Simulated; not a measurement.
input.yaml

```yaml
crystal:
  lattice:
    - [5.1953879283, 0.0, 0.0]
    - [-2.5976939642, 4.4993379285, 0.0]
    - [0.0, 0.0, 3.2454709285]
  atoms:
    - { symbol: Sc, position: [0.0, 0.0, 0.0] }
    - { symbol: Sc, position: [0.3333333333, 0.6666666667, 0.5] }
    - { symbol: Sc, position: [0.6666666667, 0.3333333333, 0.5] }
hamiltonian:
  xc: revpbe
  pseudopotentials:
    kind: paw
    paw:
      Sc: "pseudopotentials/Sc.paw"
basis:
  ecutwfc: 420
  fft_grid_basis: typed
kpoints:
  mp_grid: { grid: [9, 9, 13], shift: [0, 0, 0] }
magnetization:
  spin_polarized: false
scf:
  occupations: { method: fermi_dirac, width: 0.1 }
```

and its output:

```
Engine: dft, aarch64-unknown-linux-gnu
Pseudopotentials: kind: paw
Pseudopotential: Sc, paw, valence charge 11, recommended cutoff 420 eV (normal) 
Functional definition: revPBE
  parameter kappa = 1.245
  parameter beta = 0.06672455060314922
  exchange = pbe_x(kappa = kappa, mu = beta*pi^2/3)
  correlation = pbe_c(beta = beta)
Crystal: 3 atoms, lattice volume = 75.865 Å³
Basis set: ecut = 420 eV, 1481 PW (Γ)
Bands: 21, of which v1, the nominal top of the filled ones, is band 17 counted from 1 (16 counted from 0)
Symmetry: 24 space group operations
Space group: P6/mmm (ITA 191), of the structure as read, at distance tolerance 4.2e-5 Å
k-points: 84 of 1053
Non-local potential: Sc, projectors of the file, l = 0: 3, l = 1: 2, l = 2: 3, l = 3: 1
PAW form: soft (Blöchl's): semilocal exchange-correlation on the pseudo side does not see the compensation charge
PAW frozen core: Sc, regenerated for the run's functional, and the local potential with it (the file was generated under x = pbe(κ = 0.804, μ = 0.2195149727645171), c = pbe(β = 0.06672455060314922))
PAW one-centre angular grid: Sc, 590 points (default); XC on 64 Gauss nodes
Initial density: superposition of atomic densities (neutral atoms: chi_scale 0, normalization atom), corrected by the library's trained network
Initial wavefunctions: pseudopotential atomic-orbital guess
Functional: x = revpbe(κ = 1.245, μ = 0.2195149727645171), c = pbe(β = 0.06672455060314922)
SCF iter   1: F=—  HF=-6416.671153 eV  |F-HF|=—  |Δ(HF+E_count)|=         —  Δρ=3.38e-3  dr2=1.22e-2  ethr=1.77e-3  ⟨swp⟩=3.9  Hψ=6382  notcnv=0
SCF iter   2: F=—  HF=-6416.671185 eV  |F-HF|=—  |Δ(HF+E_count)|=   3.18e-5  Δρ=2.17e-3  dr2=5.59e-3  ethr=3.70e-5  ⟨swp⟩=1.0  Hψ=2436  notcnv=0
SCF iter   3: F=—  HF=-6416.671434 eV  |F-HF|=—  |Δ(HF+E_count)|=   2.50e-4  Δρ=2.12e-4  dr2=3.23e-5  ethr=1.69e-5  ⟨swp⟩=1.9  Hψ=2091  notcnv=0
SCF iter   4: F=—  HF=-6416.671436 eV  |F-HF|=—  |Δ(HF+E_count)|=   1.41e-6  Δρ=5.82e-5  dr2=2.46e-6  ethr=9.77e-8  ⟨swp⟩=2.7  Hψ=3341  notcnv=0
SCF iter   5: F=—  HF=-6416.671436 eV  |F-HF|=—  |Δ(HF+E_count)|=   1.58e-7  Δρ=2.20e-5  dr2=7.26e-7  ethr=7.44e-9  ⟨swp⟩=2.9  Hψ=3266  notcnv=0
SCF iter   6: F=-6416.671436 eV  HF=-6416.671436 eV  |F-HF|=4.18e-10  |Δ(HF+E_count)|=   5.30e-8  Δρ=3.55e-6  dr2=5.88e-9  ethr=3.03e-10  ⟨swp⟩=1.0  Hψ=4167  notcnv=0
SCF 1 converged in 6 iterations: F = -6416.671436 eV  dr2 = 5.88e-9
SCF converged after 6 iterations
Free energy (F): -6416.671436 eV
Harris-Foulkes:  -6416.671436 eV  (|F-HF|=4.18e-10)
Internal energy: -6416.473280 eV  (E = F + TS)
E sigma→0 (E₀):  -6416.572358 eV
Entropy (-TS):   -0.198155 eV (-66.052 meV/atom)
Fermi energy:    9.013031 eV
--- Per-component energies (eV) ---
  E_band       = -517.177386
  E_kinetic    = 780.040463
  E_local      = -2567.311265  (includes V_loc(G=0)·N_el)
  E_nonlocal   = 247.371733
  E_hartree    = 877.725533
  E_xc         = -312.475313
  E_vxc        = -385.790028  (∫ρ·V_xc dr)
  E_paw        = -2874.989597  (= ΣΔE_a)
  E_vpaw       = -346.939702  (= ΣTr[D̂ρ^β])
  E_aug_tail   = 0.000031  (compensation charges beyond the density's cutoff)
  E_ewald      = -2566.721312
  E_core_change = -0.113553  (= ΣΔE_core)
  E_smearing   = -0.198155  (= −TS)
  E_closure    = 0.000000  (closes the sum)
  Σ components = -6416.671436   (vs F -6416.671436, Δ=0.00e0)
```

Timing: the run behind this (3 atoms in its input) needed 3.1 s of wall time on 2 threads (processor not recorded). The program was a development build.
